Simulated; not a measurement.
The elements of this relaxed trial sheet are hidden behind letters. Only a and b repeat, and vacuum parts the sheet from its images along c.

```
lattice vectors (Å)
   4.1998    0.0000    0.0000
   0.0000    4.1998    0.0000
   0.0000    0.0000   30.4095
fractional positions
X 0.5000 0.5000 0.2433
X 0.5000 0.5000 0.3486
Z 0.0000 0.0000 0.2960
```

These are results of an electronic-structure code, DFT PBE, scalar-relativistic, plane waves, PAW, not measurements. Settings of the last relaxation (3-atom cell): 420 eV, 8×8×1 k points, Gaussian smearing of 0.01 eV, no spin polarisation.

| Property | Result |
| --- | --- |
| Layer group | p4/mmm (No. 61) |
| In-plane cell | a = 4.200 Å, b = 4.200 Å, γ = 90.0° |
| Area per atom | 5.88 Å² |
| Thickness between the outermost nuclei | 3.20 Å |
| Formation energy | −0.764 eV/atom |
| Gap on the 8×8×1 mesh of the 3-atom cell | 0.21 eV |

Energies are uncorrected and count from the elements' standard states at the same level.

Problem. X is an s-block element of period 5 and Z is a p-block element of period 3. Which elements are they?

Solution. X = Rb, Z = S, so the formula is Rb2S. Rb at height 0.00 Å has 1 Rb at 3.20 Å and 4 S at 3.37 Å; S at height 1.60 Å has 8 Rb at 3.37 Å. Other elements may fit the hints; this set was computed.

Kohn–Sham gaps at this level usually fall short of measured ones. A structure relaxed within its symmetry needn't be a true minimum.

Wall time of the runs with 3 atoms in the input, where recorded: PBE single point, 3.5 s; PBE cell relaxation (2 runs), 23 to 27 s each. They ran on one thread of AMD EPYC 9R45 (Zen 5). Launch command: `dft run input.yaml --threads 1 --pin off --max-ram 2048MiB --backend cpu --events-out ev --progress --plain --runs-dir out`. This isn't a like-for-like benchmark. The hosts were shared, and the program was a development build.
